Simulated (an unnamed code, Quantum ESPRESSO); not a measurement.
# Thickness dependence of honeycomb SiC, part 4 of 7

What does each added layer of honeycomb SiC bring in screening, and what does it do to the gap?

Quantum ESPRESSO 7.5; plane-wave DFT, PBE, GBRV ultrasoft pseudopotentials; geometry by the unnamed code with PAW datasets.

So far. Step 6 (Potential by pp.x, 1 layer): The slope in the vacuum is 0.100 eV/Å for an applied 0.10 V/Å, as it should be. Step 7 (Bands along a path, 1 layer: no field): Along this path the valence top lies at K and the conduction bottom at M.

## Step 9: Relaxation with the unnamed code, 2 layers

Level of this step: plane-wave DFT, PBE-D3(BJ), unnamed-code PAW (unnamed code).

System of this step: honeycomb SiC, 2 layers, AA' stacking. The cell holds 4 atoms: 2 C and 2 Si. Its edges and angles: a = 3.100 Å, b = 3.100 Å, c = 20.300 Å, α = 90.0°, β = 90.0°, γ = 120.0°. It derives from SiC. Vacuum lies along c.

The input, input.yaml:

```yaml
crystal:
  lattice:
    - [3.1, 0.0, 0.0]
    - [-1.55, 2.6846787517, 0.0]
    - [0.0, 0.0, 20.3]
  atoms:
    - { symbol: C, position: [0.6666666667, 0.3333333333, 0.4187192118] }
    - { symbol: Si, position: [0.3333333333, 0.6666666667, 0.4187192118] }
    - { symbol: C, position: [0.3333333333, 0.6666666667, 0.5812807882] }
    - { symbol: Si, position: [0.6666666667, 0.3333333333, 0.5812807882] }
kpoints:
  mp_grid: { grid: [12, 12, 1] }
hamiltonian:
  xc: pbe
  dispersion: d3bj
scf:
  occupations: { method: fermi_dirac, width: 0.05 }
  convergence: { dr2_threshold: 1.0e-08 }
efield:
  axis: 3
  dipole_correction: true
  ramp_position: 0.97
  ramp_width: 0.04
relax:
  f_tol: 0.01
  cell: { fix: [c, alpha, beta] }
output:
  write_potential: true
  write_density: true
  volumetric_format: npy
```

Launch:

```
$ dft run input.yaml --threads 2 --pin off --max-ram 4096MiB --backend cpu --events-out ev --progress --plain --runs-dir out
```

Numbers of over 12 decimals in the logs are rounded to 6 here.

The log of the run:

```text
[...]
Crystal: 4 atoms, lattice volume = 168.947 Å³
Basis set: ecut = 420 eV, 3319 PW (Γ), exchange–correlation on 48×48×288 points (8 copies of the dense FFT grid, shifted against one another)
Bands: 12, of which v1, the nominal top of the filled ones, is band 8 counted from 1 (7 counted from 0)
Symmetry: 6 space group operations
k-points: 19 of 144 (time reversal used)
[...]
SCF iter   1: F=—  HF=-1773.059447 eV  |F-HF|=—  |Δ(HF+E_count)|=         —  Δρ=1.70e-3  dr2=9.46e-3  ethr=1.77e-3  p=0.000 e·Å  D=9.89e-5 V/Å  ΔV_dip=-0.00 eV  dr2_dipole=1.53e-8  V_vac-E_F(+/−)=4.23/4.23 eV  ⟨swp⟩=8.1  Hψ=1941  notcnv=0
[...]
SCF iter   8: F=-1773.059284 eV  HF=-1773.059284 eV  |F-HF|=4.52e-9  |Δ(HF+E_count)|=   8.50e-8  Δρ=1.44e-6  dr2=2.95e-9  ethr=6.25e-11  p=-0.000 e·Å  D=-3.05e-6 V/Å  ΔV_dip=0.00 eV  dr2_dipole=9.90e-11  V_vac-E_F(+/−)=4.02/4.02 eV  ⟨swp⟩=8.5  Hψ=1661  notcnv=0
SCF 1 converged in 8 iterations: F = -1773.059284 eV  dr2 = 2.95e-9
[...]
relax step   1: F+E_penalty+E_count = -1773.05928370 eV  Δ(F+E_penalty+E_count) = +0.000e0 eV  max|allowed force component| = 2.244e-1 eV/Å  Δτ_max = 0.0000 Å  P = -0.613 GPa  Ω = 168.947 Å³  fix = [c, alpha, beta]  reactions: c -0.424 GPa  (8 SCF iters, accepted)
Crystal: 4 atoms, lattice volume = 168.421 Å³
Basis set: ecut = 420 eV, 3295 PW (Γ), exchange–correlation on 48×48×288 points (8 copies of the dense FFT grid, shifted against one another)
[...]
SCF iter   1: F=—  HF=-1773.272142 eV  |F-HF|=—  |Δ(HF+E_count)|=         —  Δρ=1.62e-2  dr2=6.45e-1  ethr=3.10e-3  p=-0.000 e·Å  D=-3.02e-6 V/Å  ΔV_dip=0.00 eV  dr2_dipole=2.37e-10  V_vac-E_F(+/−)=4.04/4.04 eV  ⟨swp⟩=8.0  Hψ=1771  notcnv=0
[...]
SCF iter   9: F=-1773.120181 eV  HF=-1773.120181 eV  |F-HF|=3.66e-10  |Δ(HF+E_count)|=   1.09e-9  Δρ=1.52e-6  dr2=4.54e-9  ethr=6.25e-11  p=0.000 e·Å  D=1.58e-6 V/Å  ΔV_dip=-0.00 eV  dr2_dipole=3.50e-11  V_vac-E_F(+/−)=4.14/4.14 eV  ⟨swp⟩=7.9  Hψ=1710  notcnv=0
SCF 2 converged in 9 iterations: F = -1773.120181 eV  dr2 = 4.54e-9
[...]
relax step   2: F+E_penalty+E_count = -1773.12018103 eV  Δ(F+E_penalty+E_count) = -6.090e-2 eV  max|allowed force component| = 1.534e-1 eV/Å  Δτ_max = 0.1945 Å  P = -0.270 GPa  Ω = 168.421 Å³  energy of the carried Pulay correction = +2.187e-4 eV  fix = [c, alpha, beta]  reactions: c -0.480 GPa  (9 SCF iters, accepted)
Crystal: 4 atoms, lattice volume = 168.220 Å³
SCF iter   1: F=—  HF=-1773.423043 eV  |F-HF|=—  |Δ(HF+E_count)|=         —  Δρ=1.82e-2  dr2=9.04e-1  ethr=3.10e-3  p=0.000 e·Å  D=1.51e-6 V/Å  ΔV_dip=-0.00 eV  dr2_dipole=2.07e-9  V_vac-E_F(+/−)=4.05/4.05 eV  ⟨swp⟩=8.7  Hψ=1853  notcnv=0
[...]
SCF iter  10: F=-1773.195312 eV  HF=-1773.195312 eV  |F-HF|=5.74e-10  |Δ(HF+E_count)|=   3.86e-9  Δρ=1.14e-6  dr2=1.98e-9  ethr=6.25e-11  p=-0.000 e·Å  D=-6.27e-7 V/Å  ΔV_dip=0.00 eV  dr2_dipole=1.03e-11  V_vac-E_F(+/−)=4.06/4.06 eV  ⟨swp⟩=9.8  Hψ=1569  notcnv=0
SCF 3 converged in 10 iterations: F = -1773.195312 eV  dr2 = 1.98e-9
[...]
relax step   3: F+E_penalty+E_count = -1773.19531173 eV  Δ(F+E_penalty+E_count) = -7.513e-2 eV  max|allowed force component| = 3.636e-1 eV/Å  Δτ_max = 0.1916 Å  P = +0.437 GPa  Ω = 168.220 Å³  energy of the carried Pulay correction = +3.029e-4 eV  fix = [c, alpha, beta]  reactions: c -0.357 GPa  (10 SCF iters, accepted)
[... from here on, the SCF cycles and remarks between the steps are left out ...]
relax step   4: F+E_penalty+E_count = -1773.22103560 eV  Δ(F+E_penalty+E_count) = -2.572e-2 eV  max|allowed force component| = 1.545e-1 eV/Å  Δτ_max = 0.0515 Å  P = +0.295 GPa  Ω = 168.485 Å³  energy of the carried Pulay correction = +1.924e-4 eV  fix = [c, alpha, beta]  reactions: c -0.621 GPa  (8 SCF iters, accepted)
relax step   5: F+E_penalty+E_count = -1773.26295870 eV  Δ(F+E_penalty+E_count) = -4.192e-2 eV  max|allowed force component| = 2.280e-1 eV/Å  Δτ_max = 0.1624 Å  P = +0.347 GPa  Ω = 170.983 Å³  energy of the carried Pulay correction = -8.410e-4 eV  fix = [c, alpha, beta]  reactions: c -0.365 GPa  (10 SCF iters, accepted)
relax step   6: F+E_penalty+E_count = -1773.16189974 eV  Δ(F+E_penalty+E_count) = +1.011e-1 eV  max|allowed force component| = 8.996e-1 eV/Å  Δτ_max = 0.1393 Å  P = -0.173 GPa  Ω = 180.275 Å³  energy of the carried Pulay correction = -4.555e-3 eV  fix = [c, alpha, beta]  (9 SCF iters, rejected (line search))
relax step   7: F+E_penalty+E_count = -1773.23709191 eV  Δ(F+E_penalty+E_count) = +2.587e-2 eV  max|allowed force component| = 2.953e-1 eV/Å  Δτ_max = 0.0248 Å  P = -1.663 GPa  Ω = 176.721 Å³  energy of the carried Pulay correction = -3.158e-3 eV  fix = [c, alpha, beta]  (10 SCF iters, rejected (line search))
relax step   8: F+E_penalty+E_count = -1773.27516198 eV  Δ(F+E_penalty+E_count) = -1.220e-2 eV  max|allowed force component| = 1.101e-1 eV/Å  Δτ_max = 0.0333 Å  P = +0.037 GPa  Ω = 172.588 Å³  energy of the carried Pulay correction = -1.497e-3 eV  fix = [c, alpha, beta]  reactions: c -0.261 GPa  (8 SCF iters, accepted)
relax step   9: F+E_penalty+E_count = -1773.28007870 eV  Δ(F+E_penalty+E_count) = -4.917e-3 eV  max|allowed force component| = 1.857e-2 eV/Å  Δτ_max = 0.0353 Å  P = +0.025 GPa  Ω = 173.891 Å³  energy of the carried Pulay correction = -2.025e-3 eV  fix = [c, alpha, beta]  reactions: c +0.028 GPa  (8 SCF iters, accepted)
relax step  10: F+E_penalty+E_count = -1773.28013768 eV  Δ(F+E_penalty+E_count) = -5.898e-5 eV  max|allowed force component| = 3.695e-3 eV/Å  Δτ_max = 0.0030 Å  P = -0.009 GPa  Ω = 173.858 Å³  energy of the carried Pulay correction = -2.012e-3 eV  fix = [c, alpha, beta]  reactions: c -0.017 GPa  (7 SCF iters, accepted)
[...]
SCF iter   5: F=-1773.282608 eV  HF=-1773.282608 eV  |F-HF|=8.63e-10  |Δ(HF+E_count)|=   3.07e-9  Δρ=8.88e-7  dr2=4.97e-10  ethr=6.25e-11  p=0.000 e·Å  D=9.36e-6 V/Å  ΔV_dip=-0.00 eV  dr2_dipole=2.67e-11  V_vac-E_F(+/−)=4.40/4.40 eV  ⟨swp⟩=14.0  Hψ=1951  notcnv=0
SCF 11 converged in 5 iterations: F = -1773.282608 eV  dr2 = 4.97e-10
relax step  11: F+E_penalty+E_count = -1773.28260807 eV  Δ(F+E_penalty+E_count) = -2.470e-3 eV  max|allowed force component| = 3.208e-3 eV/Å  Δτ_max = 0.0000 Å  P = +0.013 GPa  Ω = 173.858 Å³  fix = [c, alpha, beta]  reactions: c -0.007 GPa  stress off target by 2.34e-2 GPa on what of the cell is left free  SCF on the basis re-selected at this cell (its energy is not comparable with the rows above)  (5 SCF iters)
basis re-selected at this cell: Δ(F+E_penalty+E_count) = -2.470e-3 eV, ΔP = +0.023 GPa vs the last step (what re-selecting the basis moved, of the pressure what is left beyond the Pulay correction that the steps carried, after the strain that the cell walked since its last selection, with what the two solves' SCF thresholds leave and, on support functions, any second-order correction that the steps lacked; it is no m [...]
[...]
SCF converged after 5 iterations
Free energy (F): -1773.282608 eV
[...]
Internal energy: -1773.282608 eV  (E = F + TS)
E sigma→0 (E₀):  -1773.282608 eV
Fermi energy:    -0.807186 eV
Dipole field:    D = 0.000017 V/Å  (p = 0.000016 e·Å, saw-weighted, corrected)
Work function:   Φ+ = 4.4006 eV   Φ− = 4.4009 eV
[...]
--- Forces (eV/Å), atoms counted from 1 ---
  atom   1  C      0.00000000     0.00000000     0.00320587
  atom   2  Si    -0.00000000    -0.00000000    -0.00178626
  atom   3  C      0.00000000    -0.00000000    -0.00294732
  atom   4  Si     0.00000000     0.00000000     0.00151982
  max |Σ_I F_I| component: 7.89e-6 eV/Å
--- Stress (GPa, compression-positive) ---
        0.023412       0.000000       0.000000
        0.000000       0.023412       0.000000
       -0.000000       0.000000      -0.006570
  P = ⅓ Tr σ = 0.0134 GPa (0.134 kbar)
--- Band table (eV; the first three rows and the last of 19) ---
  k-point 0: bands = [... 4 lower, -4.1039, -2.8909, -2.8906, -2.8906, 2.4388, 2.4812, 3.5012, 3.6989]
  k-point 1: bands = [... 4 lower, -4.2826, -3.3245, -2.9746, -2.5914, 2.6166, 2.6507, 3.5741, 3.8395]
  k-point 2: bands = [... 4 lower, -4.6992, -4.3847, -3.2138, -2.2345, 2.4200, 2.9346, 3.2717, 4.2412]
  k-point 18: bands = [... 4 lower, -8.8594, -6.5517, -3.2588, -3.2587, 3.2460, 3.3146, 3.3148, 6.2192]
--- Relaxed structure (10 steps of the walk, 8 accepted, 1 SCFs on fresh bases) ---
[...]
cell:  # Å, volume = 173.8583 Å³
    - [3.144738, 3.3112427294731364e-18, 0]
    - [-1.572369, 2.723423, 0]
    - [0, 0, 20.3]
  atoms:
    - { symbol: C, position: [0.666667, 0.333333, 0.442475] }
    - { symbol: Si, position: [0.333333, 0.666667, 0.450281] }
    - { symbol: C, position: [0.333333, 0.666667, 0.557524] }
    - { symbol: Si, position: [0.666667, 0.333333, 0.549719] }
```

Elapsed: 23 s, on 2 threads of Arm Neoverse V1, shared host; peak memory 0.38 GiB.

The steps of the relaxation:

```tsv
step	energy less that of the first step (eV)	largest force component (eV/Å)	pressure (GPa)	volume (Å³)
1	0.0000	0.2244	-0.61	168.95
2	-0.0609	0.1534	-0.27	168.42
3	-0.1360	0.3636	0.44	168.22
4	-0.1618	0.1545	0.30	168.48
5	-0.2037	0.2280	0.35	170.98
6	-0.1026	0.8996	-0.17	180.27
7	-0.1778	0.2953	-1.66	176.72
8	-0.2159	0.1101	0.04	172.59
9	-0.2208	0.0186	0.02	173.89
10	-0.2209	0.0037	-0.01	173.86
11*	-0.2233	0.0032	0.01	173.86
```

Relaxation steps marked * repeat the geometry before them on a plane-wave basis chosen anew for their cell, so energy and pressure can jump there. Relaxation steps 6, 7 were tried and not accepted.

Forces are held to the 6 operations that the run works with; a distortion that breaks them can't arise in this run.

```tsv
cell as run	before	after	change
a (Å)	3.100	3.145	+1.4 %
b (Å)	3.100	3.145	+1.4 %
```

The atoms that moved most (Å, along periodic axes as changes of fractional coordinates times the final cell, across vacuum about the mean position):

```tsv
atom	dx	dy	dz	length
Si2	0.000	0.000	0.641	0.641
Si4	0.000	0.000	-0.641	0.641
C3	0.000	0.000	-0.482	0.482
C1	0.000	0.000	0.482	0.482
```

Final coordinates:

```xyz
4
Lattice="3.1447 0.0000 0.0000 -1.5724 2.7234 0.0000 0.0000 0.0000 20.3000" Properties=species:S:1:pos:R:3
C     1.5724    0.9078    8.9823
Si    0.0000    1.8156    9.1407
C     0.0000    1.8156   11.3177
Si    1.5724    0.9078   11.1593
```

This step gave:

```
free energy                                                      : -1773.2826 eV
Fermi energy                                                     : -0.8072 eV
gap by band count                                                : 1.851 eV
dipole along the normal                                          : 1.62e-5 e·Å
vacuum level at the upper face over a Fermi level inside the gap : 4.401 eV
vacuum level at the lower face over a Fermi level inside the gap : 4.401 eV
```

## Step 10: Self-consistent run, 2 layers: no field

Level of this step: plane-wave DFT, PBE, GBRV ultrasoft pseudopotentials (Quantum ESPRESSO 7.5).

The input, n2.f0.in:

```
&control
  prefix = 'n2.f0'
  outdir = './out'
  pseudo_dir = './pseudo'
  calculation = 'scf'
  tprnfor = .true.
  tefield = .true.
  dipfield = .true.
/
&system
  ibrav = 0
  nat = 4
  ntyp = 2
  ecutwfc = 40
  ecutrho = 200
  occupations = 'smearing'
  smearing = 'fd'
  degauss = 0.004
  edir = 3
  emaxpos = 0.97
  eopreg = 0.04
  eamp = 0.0
  nbnd = 12
/
&electrons
  conv_thr = 1e-09
  mixing_beta = 0.4
  electron_maxstep = 120
  mixing_mode = 'plain'
/
ATOMIC_SPECIES
  C   12.0110  c_pbe_v1.2.uspp.F.UPF
  Si  28.0850  si_pbe_v1.uspp.F.UPF
CELL_PARAMETERS angstrom
  3.14473753454943 0.00000000000000 -0.00000000000000
  -1.57236876727471 2.72342259315425 0.00000000000000
  -0.00000000000000 0.00000000000000 20.30000000000000
ATOMIC_POSITIONS crystal
  C   0.666666666667 0.333333333333 0.442475459706
  Si  0.333333333333 0.666666666667 0.450281426661
  C   0.333333333333 0.666666666667 0.557523841181
  Si  0.666666666667 0.333333333333 0.549719272453
K_POINTS automatic
  12 12 1 0 0 0
```

Launch:

```
$ OMP_NUM_THREADS=1 mpirun -n 2 pw.x -nk 2 -in n2.f0.in > n2.f0.out
```

The log of the run:

```text
[banner, memory and clock lines left out]
Program PWSCF v.7.5 starts
[...]
number of electrons       =        16.00
     number of Kohn-Sham states=           12
     kinetic-energy cutoff     =      40.0000  Ry
     charge density cutoff     =     200.0000  Ry
[...]
number of k points=    74  Fermi-Dirac smearing, width (Ry)=  0.0040
[...]
Dense  grid:    56147 G-vectors     FFT dimensions: (  27,  27, 180)
[...]
negative rho (up, down):  5.842E-04 0.000E+00
[...]
Starting wfcs are   16 randomized atomic wfcs
[...]
negative rho (up, down):  4.890E-04 0.000E+00
[...]
estimated scf accuracy    <       1.05107502 Ry
[...]
negative rho (up, down):  5.399E-04 0.000E+00
[...]
estimated scf accuracy    <       0.03031726 Ry
[...]
negative rho (up, down):  6.218E-04 0.000E+00
[...]
estimated scf accuracy    <       0.00959818 Ry
[...]
negative rho (up, down):  6.424E-04 0.000E+00
[...]
estimated scf accuracy    <       0.00103288 Ry
[...]
negative rho (up, down):  6.561E-04 0.000E+00
[...]
estimated scf accuracy    <       0.00022076 Ry
[...]
negative rho (up, down):  6.668E-04 0.000E+00
[...]
estimated scf accuracy    <       0.00004532 Ry
[...]
negative rho (up, down):  6.731E-04 0.000E+00
[...]
estimated scf accuracy    <       0.00005768 Ry
[...]
negative rho (up, down):  6.775E-04 0.000E+00
[...]
estimated scf accuracy    <       0.00003615 Ry
[...]
negative rho (up, down):  6.797E-04 0.000E+00
[...]
estimated scf accuracy    <       0.00000081 Ry
[...]
negative rho (up, down):  6.812E-04 0.000E+00
[...]
estimated scf accuracy    <       0.00000014 Ry
[...]
negative rho (up, down):  6.817E-04 0.000E+00
[...]
estimated scf accuracy    <       0.00000002 Ry
[...]
negative rho (up, down):  6.821E-04 0.000E+00
[...]
Total length         36.8270 bohr
[...]
estimated scf accuracy    <          1.5E-09 Ry
[...]
negative rho (up, down):  6.826E-04 0.000E+00
[...]
Computed dipole along edir(3) :
        Dipole                0.0000 Ry au,          0.0000 Debye
        Dipole field          0.0000 Ry au,
        Potential amp.       -0.0000 Ry
        Total length         36.8270 bohr
[...]
the Fermi energy is    -0.8069 ev
!    total energy              =     -42.10235352 Ry
     estimated scf accuracy    <          8.7E-10 Ry
     smearing contrib. (-TS)   =      -0.00000000 Ry
     internal energy E=F+TS    =     -42.10235352 Ry
[...]
one-electron contribution =    -414.20336946 Ry
     hartree contribution      =     210.60203873 Ry
     xc contribution           =     -16.14689529 Ry
     ewald contribution        =     177.64587250 Ry
     electric field correction =       0.00000000 Ry
     convergence has been achieved in  13 iterations
     negative rho (up, down):  6.826E-04 0.000E+00
[...]
Total force =     0.003236     Total SCF correction =     0.000038
[...]
```

Read from the output:

* free energy: -572.8317 eV
* Fermi energy: -0.8069 eV
* dipole along the normal: 0 e·Å
* valence top, on the run's zero: -1.775 eV
* conduction bottom, on the run's zero: 0.08255 eV
* gap by band count: 1.858 eV

## Step 11: Potential by pp.x, 2 layers

The input, n2.f0.pot.in:

```
&inputpp
  prefix = 'n2.f0'
  outdir = './out'
  filplot = 'n2.f0.pot.dat'
  plot_num = 11
/
```

Launch:

```
$ OMP_NUM_THREADS=1 mpirun -n 2 pp.x -in n2.f0.pot.in > n2.f0.pot.out
```

This step gave:

| Property | Result |
| --- | --- |
| slope of the potential above | 3.04e-5 eV/Å |
| upper vacuum line continued to the top atoms, over the valence top | 5.365 eV |
| slope of the potential below | -2.64e-5 eV/Å |
| lower vacuum line continued to the bottom atoms, over the valence top | 5.365 eV |
| vacuum level at the upper face over the valence top of the mesh | 5.365 eV |
| vacuum level at the lower face over the valence top of the mesh | 5.366 eV |

## Step 12: SCF with pw.x, 2 layers: field 0.1 V/Å

n2.f1.in is the input of step 10 with these lines changed:

```diff
@@ -1,3 +1,3 @@
 &control
-  prefix = 'n2.f0'
+  prefix = 'n2.f1'
   outdir = './out'
@@ -21,3 +21,3 @@
   eopreg = 0.04
-  eamp = 0.0
+  eamp = 0.00194469
   nbnd = 12
@@ -29,2 +29,3 @@
   mixing_mode = 'plain'
+  startingpot = 'file'
 /
```

Launch:

```
$ cp -r out/n2.f0.save out/n2.f1.save
$ OMP_NUM_THREADS=1 mpirun -n 2 pw.x -nk 2 -in n2.f1.in > n2.f1.out
```

The log of the run:

```text
[banner, memory and clock lines left out]
Program PWSCF v.7.5 starts
[...]
number of electrons       =        16.00
     number of Kohn-Sham states=           12
     kinetic-energy cutoff     =      40.0000  Ry
     charge density cutoff     =     200.0000  Ry
[...]
number of k points=    74  Fermi-Dirac smearing, width (Ry)=  0.0040
[...]
Dense  grid:    56147 G-vectors     FFT dimensions: (  27,  27, 180)
[...]
The initial density is read from file :
[...]
negative rho (up, down):  6.826E-04 0.000E+00
[...]
Starting wfcs are   16 randomized atomic wfcs
[...]
negative rho (up, down):  6.825E-04 0.000E+00
[...]
estimated scf accuracy    <       0.00260825 Ry
[...]
negative rho (up, down):  6.827E-04 0.000E+00
[...]
estimated scf accuracy    <       0.00680578 Ry
[...]
negative rho (up, down):  6.827E-04 0.000E+00
[...]
estimated scf accuracy    <       0.00001473 Ry
[...]
negative rho (up, down):  6.824E-04 0.000E+00
[...]
estimated scf accuracy    <       0.00004120 Ry
[...]
negative rho (up, down):  6.823E-04 0.000E+00
[...]
estimated scf accuracy    <       0.00000637 Ry
[...]
negative rho (up, down):  6.822E-04 0.000E+00
[...]
estimated scf accuracy    <       0.00000381 Ry
[...]
negative rho (up, down):  6.821E-04 0.000E+00
[...]
estimated scf accuracy    <       0.00000012 Ry
[...]
negative rho (up, down):  6.821E-04 0.000E+00
[...]
estimated scf accuracy    <       0.00000003 Ry
[...]
negative rho (up, down):  6.821E-04 0.000E+00
[...]
estimated scf accuracy    <       0.00000002 Ry
[...]
negative rho (up, down):  6.820E-04 0.000E+00
[...]
Computed dipole along edir(3) :
        Dipole                0.0417 Ry au,          0.1060 Debye
        Dipole field          0.0004 Ry au,
        E field amplitude [Ha a.u.]:  1.9447E-03
        Potential amp.        0.1103 Ry
        Total length         36.8270 bohr
[...]
the Fermi energy is    -0.7911 ev
!    total energy              =     -42.10243455 Ry
     estimated scf accuracy    <          4.5E-10 Ry
     smearing contrib. (-TS)   =      -0.00000000 Ry
     internal energy E=F+TS    =     -42.10243455 Ry
[...]
one-electron contribution =    -414.20265936 Ry
     hartree contribution      =     210.60135096 Ry
     xc contribution           =     -16.14685504 Ry
     ewald contribution        =     177.64587250 Ry
     electric field correction =      -0.00014360 Ry
     convergence has been achieved in  10 iterations
     negative rho (up, down):  6.820E-04 0.000E+00
[...]
Total force =     0.004214     Total SCF correction =     0.000054
[...]
```

This step gave:

* free energy: -572.8328 eV
* Fermi energy: -0.7911 eV
* dipole along the normal: 0.02207 e·Å
* valence top, on the run's zero: -1.760 eV
* conduction bottom, on the run's zero: 0.09746 eV

## Step 13: Potential by pp.x, 2 layers

The input, n2.f1.pot.in:

```
&inputpp
  prefix = 'n2.f1'
  outdir = './out'
  filplot = 'n2.f1.pot.dat'
  plot_num = 11
/
```

Launch:

```
$ OMP_NUM_THREADS=1 mpirun -n 2 pp.x -in n2.f1.pot.in > n2.f1.pot.out
```

Numbers from this step:

```
slope of the potential above                                          : 0.1000 eV/Å
upper vacuum line continued to the top atoms, over the valence top    : 5.250 eV
slope of the potential below                                          : 0.09997 eV/Å
lower vacuum line continued to the bottom atoms, over the valence top : 5.483 eV
```

The slope in the vacuum is 0.100 eV/Å for an applied 0.10 V/Å, as it should be.

(Continued in part 5 of 7.)

[Logs are printed without paths, hosts, clocks, repeated set-up lines and the standing remarks that a program may print on its own settings, such as how far it seeks lower states.]

[Hosts, paths, dates, database ids (printed as entryN), source tags and the programs' standing remarks are cut or masked in the printed files.]

[Maps of the electrostatic potential energy from the unnamed code leave out the sawtooth potential of an applied field or a dipole correction, so their vacuum need not be flat; planar profiles and work functions include it.]
